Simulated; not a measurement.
Molecular dynamics on a 2×2×2 supercell (32 atoms) of BN (wurtzite), relaxed with r2SCAN. Forces come from r2SCAN in a PAW code: a Langevin thermostat at fixed volume, 450 K, steps of 2 fs. Spin polarisation is off, nuclei are classical, and the run is far too short for thermal averages.

```yaml
crystal:
  lattice:
    - [5.0879000026, 0.0, 0.0]
    - [-2.5439500013, 4.4062506542, 0.0]
    - [0.0, 0.0, 8.4156306725]
  atoms:
    - { symbol: B, position: [0.1666666667, 0.3333333333, 0.0001017324] }
    - { symbol: B, position: [0.3333333333, 0.1666666667, 0.2501017324] }
    - { symbol: "N", position: [0.1666666667, 0.3333333333, 0.1873982676] }
    - { symbol: "N", position: [0.3333333333, 0.1666666667, 0.4373982676] }
    - { symbol: B, position: [0.1666666667, 0.3333333333, 0.5001017324] }
    - { symbol: B, position: [0.3333333333, 0.1666666667, 0.7501017324] }
    - { symbol: "N", position: [0.1666666667, 0.3333333333, 0.6873982676] }
    - { symbol: "N", position: [0.3333333333, 0.1666666667, 0.9373982676] }
    - { symbol: B, position: [0.1666666667, 0.8333333333, 0.0001017324] }
    - { symbol: B, position: [0.3333333333, 0.6666666667, 0.2501017324] }
    - { symbol: "N", position: [0.1666666667, 0.8333333333, 0.1873982676] }
    - { symbol: "N", position: [0.3333333333, 0.6666666667, 0.4373982676] }
    - { symbol: B, position: [0.1666666667, 0.8333333333, 0.5001017324] }
    - { symbol: B, position: [0.3333333333, 0.6666666667, 0.7501017324] }
    - { symbol: "N", position: [0.1666666667, 0.8333333333, 0.6873982676] }
    - { symbol: "N", position: [0.3333333333, 0.6666666667, 0.9373982676] }
    - { symbol: B, position: [0.6666666667, 0.3333333333, 0.0001017324] }
    - { symbol: B, position: [0.8333333333, 0.1666666667, 0.2501017324] }
    - { symbol: "N", position: [0.6666666667, 0.3333333333, 0.1873982676] }
    - { symbol: "N", position: [0.8333333333, 0.1666666667, 0.4373982676] }
    - { symbol: B, position: [0.6666666667, 0.3333333333, 0.5001017324] }
    - { symbol: B, position: [0.8333333333, 0.1666666667, 0.7501017324] }
    - { symbol: "N", position: [0.6666666667, 0.3333333333, 0.6873982676] }
    - { symbol: "N", position: [0.8333333333, 0.1666666667, 0.9373982676] }
    - { symbol: B, position: [0.6666666667, 0.8333333333, 0.0001017324] }
    - { symbol: B, position: [0.8333333333, 0.6666666667, 0.2501017324] }
    - { symbol: "N", position: [0.6666666667, 0.8333333333, 0.1873982676] }
    - { symbol: "N", position: [0.8333333333, 0.6666666667, 0.4373982676] }
    - { symbol: B, position: [0.6666666667, 0.8333333333, 0.5001017324] }
    - { symbol: B, position: [0.8333333333, 0.6666666667, 0.7501017324] }
    - { symbol: "N", position: [0.6666666667, 0.8333333333, 0.6873982676] }
    - { symbol: "N", position: [0.8333333333, 0.6666666667, 0.9373982676] }
kpoints:
  mp_grid: { grid: [6, 6, 2] }
hamiltonian:
  xc: r2scan
scf:
  occupations: { method: fermi_dirac, width: 0.039 }
md:
  ensemble: nvt_langevin
  temperature: 450
  timestep: 2.0
  n_steps: 40
  initial_velocities: maxwell_boltzmann
  seed: 2138
```

Command: `dft run input.yaml --threads 4 --pin off --max-ram 3686MiB --backend cpu --events-out ev --progress --plain --runs-dir out`. It ended after 7.7 min on 4 threads of Arm Neoverse N1, on a shared host, load about 0.9 per core; peak host memory 1.7 GiB.

```csv
step,t (fs),T (K),free energy F from step 0 (meV/atom),kinetic energy (meV/atom),largest force (eV/Å)
0,0,436,0.0,56.3,0.00
1,2,386,6.4,49.9,1.56
2,4,285,22.1,36.8,2.99
3,6,181,39.1,23.4,3.82
4,8,115,49.6,14.8,3.87
5,10,131,50.0,17.0,3.14
6,12,193,43.6,24.9,2.62
7,14,269,36.2,34.8,2.31
8,16,298,32.1,38.5,2.26
9,18,314,32.6,40.6,2.93
```

The temperature starts at 436 K, is lowest at step 4 (115 K, 8 fs) and ends at 314 K. The thermostat hasn't had time to restore it. The atoms start on their lattice sites with kinetic energy alone, so much of it first passes into potential energy. By the last step the atoms have moved 0.06 Å in the root mean square, the drift of the whole cell taken out, 0.11 Å at most. The job's limit cut the run after 9 of 40 steps.

Positions (Å) and forces (eV/Å) at step 9:
```
B   -0.048   1.476  -0.003    -0.697   0.409  -0.019
B    1.262   0.767   2.130     0.199  -0.930   0.052
N   -0.020   1.488   1.582     0.436   0.122  -0.098
N    1.338   0.742   3.687    -1.336  -0.477   0.283
B    0.012   1.440   4.205     0.450  -0.087  -0.028
B    1.213   0.702   6.308     0.986   0.280   0.235
N   -0.008   1.446   5.782    -0.657  -0.134  -0.215
N    1.182   0.725   7.904     1.098   0.948  -0.279
B   -1.297   3.753   0.063     0.289  -2.742  -0.994
B    0.041   2.962   2.112    -0.335  -0.398  -0.350
N   -1.202   3.691   1.606    -2.003   0.367  -0.520
N    0.008   2.905   3.672     0.225   0.303   0.426
B   -1.245   3.661   4.229    -0.589  -0.062  -0.701
B    0.006   2.906   6.330    -0.659   0.477   0.139
N   -1.271   3.640   5.812    -0.323   0.450  -0.526
N   -0.050   2.961   7.903     0.869  -0.500  -0.040
B    2.448   1.445   0.055     1.731   0.211  -2.199
B    3.793   0.759   2.054     0.813  -0.660   0.985
N    2.512   1.446   1.549     0.259   1.290   1.233
N    3.838   0.675   3.664    -0.067   1.057   0.102
B    2.612   1.442   4.199    -1.149   1.036   0.019
B    3.742   0.715   6.278     1.364   0.219   1.323
N    2.531   1.492   5.800    -0.461  -1.262  -0.480
N    3.782   0.717   7.871    -0.672   0.339   0.444
B    1.259   3.670   0.000    -0.171   0.080  -0.923
B    2.551   2.957   2.041     0.788  -0.062   1.438
N    1.320   3.711   1.516    -1.005  -0.781   1.814
N    2.568   2.935   3.639    -0.002  -0.357   0.852
B    1.261   3.627   4.209     0.956  -0.032  -0.167
B    2.535   2.918   6.375     0.132   0.258  -0.767
N    1.254   3.653   5.798     0.166  -0.108  -0.343
N    2.534   2.906   7.943    -0.635   0.745  -0.696
```
